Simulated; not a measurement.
The calculation used DFT PBE, scalar-relativistic, plane waves, PAW. Settings: cutoff 420 eV, Γ-centred meshes spaced at most about 0.3 Å⁻¹, and about 0.25 Å⁻¹ or finer for metals (2π included), Gaussian smearing. No spin polarisation.

Temperature and zero-point effects are left out.

Compare these two cells of CsAs3, each relaxed at this level.

A.

Space group R-3m:H (No. 166). a = 6.437 Å, b = 6.437 Å, c = 18.131 Å, α = 90.00°, β = 90.00°, γ = 120.00°
| atom | site | symmetry | x | y | z |
| --- | --- | --- | --- | --- | --- |
| Cs | 3b | -3m | 0.6667 | 0.3333 | 0.8333 |
| As | 6c | 3m | 0.0000 | 0.0000 | 0.8789 |
| As | 3a | -3m | 0.0000 | 0.0000 | 0.0000 |

B.

Space group P6_3/mmc (No. 194). a = 7.420 Å, b = 7.420 Å, c = 5.518 Å, α = 90.00°, β = 90.00°, γ = 120.00°
```
atom  site  symmetry       x       y       z
  Cs    2d      -6m2  0.6667  0.3333  0.2500
  As    6h       mm2  0.2263  0.1132  0.7500
```

Question: Which is lower in energy, and by how much?

Answer: B is lower, by 184 meV/atom. A has space group R-3m (No. 166), 54.2 Å³/atom and a gap of 0.96 eV on its mesh; B has the Ni3Sn (D0_19) type, space group P6_3/mmc (No. 194), 32.9 Å³/atom and no gap. Counting As atoms around Cs (those within 1.25 times the shortest such distance or 1.15 times the sum of covalent radii, 1.27 where that leaves under three), A has Cs 6 and B has Cs 12. A and B both hold As–As units of three or more atoms. The denser one is the lower, and pressure would at first widen the difference. In A, Cs has 6 As at 3.81 Å and 6 As at 4.79 Å; As on a site of symmetry 3m is surrounded by 1 As at 2.20 Å and 3 Cs at 3.81 Å; As on a site of symmetry -3m is surrounded by 2 As at 2.20 Å and 6 Cs at 4.79 Å. In B, Cs is surrounded by 12 As at 3.77–3.95 Å; around As lie 2 As at 2.52 Å, 4 As at 3.12 Å and 4 Cs at 3.77–3.95 Å. Both come from invented guesses.

Kohn–Sham gaps at this level usually fall short of measured ones. Cells relaxed within their symmetry can be saddle points.
